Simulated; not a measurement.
Runs of the program on CuF2. It takes space group P-3m1 (No. 164, trigonal). Conventional cell: a = 2.937 Å, b = 2.937 Å, c = 4.737 Å, α = 90.00°, β = 90.00°, γ = 120.00°. Cu (site symmetry -3m) has 6 F at 2.07 Å as nearest neighbours. F (site symmetry 3m) has 3 Cu at 2.07 Å as nearest neighbours. The cell comes from a database or a generator and needn't be the stable form of this composition.

```tsv
task	level	spin	U	cell	k mesh	cutoff (eV)	smearing	hubbard projectors	double counting	gap on the mesh (eV)	pressure (GPa)	relaxed volume (Å³/atom)	largest force (eV/Å)
density of states	LDA+U	off	Cu d U = 8 eV	as given	10 × 10 × 6	420	fermi-dirac 0.05 eV	ortho-atomic (the default)	fll (the default)	none	-7.0	-	(c)
single point	PBEsol+U	non-collinear, random start, SOC	Cu d U = 4 eV	as given	7 × 7 × 4	420	gaussian 0.05 eV	ortho-atomic (the default)	fll (the default)	1.70	-4.1	-	1.27
single point	r2SCAN+U	collinear, random start	Cu d U = 3 eV	as given	7 × 7 × 4	500	gaussian 0.05 eV	ortho-atomic (the default)	fll (the default)	1.85	-4.8	-	1.69
density of states	LDA+U	off	Cu d U = 5 eV	as given	10 × 10 × 6	420	fermi-dirac 0.05 eV	ortho-atomic (the default)	fll (the default)	none	-8.3	-	1.22
density of states	LDA+U	off	Cu d U = 3 eV	as given	10 × 10 × 6	420	fermi-dirac 0.05 eV	ortho-atomic (the default)	fll (the default)	none	-9.0	-	1.33
relaxation of cell and atoms	BLYP+D4	off	-	relaxed	10 × 10 × 6	420	fermi-dirac 0.05 eV	-	-	none	0.0	11.86	-
relaxation of cell and atoms	BLYP+D3(BJ)	off	-	relaxed	10 × 10 × 6	420	fermi-dirac 0.05 eV	-	-	none	0.0	11.82	-
density of states	LDA	off	-	as given	10 × 10 × 6	420	fermi-dirac 0.05 eV	-	-	none	(b)	-	(a)
```

Alike in all rows: potentials or basis built-in PAW.

Q: Estimate the missing entries.

A: (a) 1.47; (b) -9.5; (c) 1.01.

Caveats: the PAW data sets come from PBE, with cores solved anew for the run's functional, which leaves a small shift of forces and pressure; an odd number of electrons without spin polarisation forces a metal (some runs); a magnetic or distorted state may lie lower (some runs); the density of states is complete only up to the lowest level of the last band computed (some runs); U without spin polarisation on a metal has little footing (some runs); semilocal functionals often make such compounds metallic where correlation or magnetic order opens a gap, which also shifts bond lengths (some runs); the magnetic or orbital state may not be the lowest (some runs).

A k mesh can miss the band edges.

A gap of «none» marks a metal or a gap under the smearing width.

Not every run made on this cell is shown here.

Run times: 8 timed runs behind this (inputs of 3 atoms) took 3 s to 5.7 min of wall time each (median 12 s), on 2 threads of various AMD EPYC and Arm Neoverse processors. Among them: BLYP+D3(BJ) cell relaxation, 20 s; BLYP+D4 cell relaxation, 23 s; r2SCAN+U single point, 76 s; PBEsol+U single point with spin-orbit coupling, 5.7 min. Launch command: `dft run input.yaml --threads 2 --pin off --max-ram 5632MiB --backend cpu --events-out ev --progress --plain --runs-dir out`. This isn't a like-for-like benchmark. The hosts were shared, so the times are rough. The program was a development build.
